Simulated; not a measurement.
All numbers below come from DFT PBE, scalar-relativistic, plane waves, PAW. Settings: cutoff 420 eV, Γ-centred meshes spaced at most about 0.3 Å⁻¹, and about 0.25 Å⁻¹ or finer for metals (2π included), Gaussian smearing. Cells run with spin keep no moment; the others have no spin polarisation.

These are static total energies at zero pressure.

Two forms of MgNi₅Se₆ were relaxed alike.

A.

```cif
data_structure
_symmetry_space_group_name_H-M 'P-4m2'
_symmetry_Int_Tables_number 115
_cell_length_a 3.8705
_cell_length_b 3.8705
_cell_length_c 16.1744
_cell_angle_alpha 90.000
_cell_angle_beta 90.000
_cell_angle_gamma 90.000
_cell_volume 242.30
loop_
_atom_site_label
_atom_site_type_symbol
_atom_site_symmetry_multiplicity
_atom_site_Wyckoff_symbol
_atom_site_fract_x
_atom_site_fract_y
_atom_site_fract_z
_atom_site_occupancy
Mg1 Mg 1 a 0.00000 0.00000 0.00000 1
Ni1 Ni 2 e 0.00000 0.00000 0.65780 1
Ni2 Ni 2 f 0.50000 0.50000 0.81606 1
Ni3 Ni 1 c 0.50000 0.50000 0.50000 1
Se1 Se 2 g 0.50000 0.00000 0.89619 1
Se2 Se 2 g 0.50000 0.00000 0.26327 1
Se3 Se 2 g 0.00000 0.50000 0.42119 1
```

B.

```cif
data_structure
_symmetry_space_group_name_H-M 'P4/mmm'
_symmetry_Int_Tables_number 123
_cell_length_a 3.5912
_cell_length_b 3.5912
_cell_length_c 15.2167
_cell_angle_alpha 90.000
_cell_angle_beta 90.000
_cell_angle_gamma 90.000
_cell_volume 196.25
loop_
_atom_site_label
_atom_site_type_symbol
_atom_site_symmetry_multiplicity
_atom_site_Wyckoff_symbol
_atom_site_fract_x
_atom_site_fract_y
_atom_site_fract_z
_atom_site_occupancy
Mg1 Mg 1 a 0.00000 0.00000 0.00000 1
Ni1 Ni 2 g 0.00000 0.00000 0.66066 1
Ni2 Ni 2 h 0.50000 0.50000 0.82934 1
Ni3 Ni 1 d 0.50000 0.50000 0.50000 1
Se1 Se 2 g 0.00000 0.00000 0.81749 1
Se2 Se 1 c 0.50000 0.50000 0.00000 1
Se3 Se 2 h 0.50000 0.50000 0.33639 1
Se4 Se 1 b 0.00000 0.00000 0.50000 1
```

Problem. Which would you expect to be lower, and how large is the difference?

Solution. A is lower, by 59 meV/atom. A has Mg and Ni ordered on zinc blende sites, space group P-4m2 (No. 115), 20.2 Å³/atom and no gap on its mesh; B has Mg and Ni ordered on rock salt sites, space group P4/mmm (No. 123), 16.4 Å³/atom and no gap. Counting Se atoms around Mg and Ni (those within 1.25 times the shortest such distance or 1.15 times the sum of covalent radii, 1.27 where that leaves under three; a plus sign parts nearer from farther groups), A has Mg 4, Ni 4 and B has Mg 4+2, Ni 6. The lower one is the more open, so pressure narrows the difference. Both come from invented guesses. Shaken at random and relaxed again, A came back.

No Hubbard U is applied to the 3d shell of Ni. Cells without such a test can be saddle points.
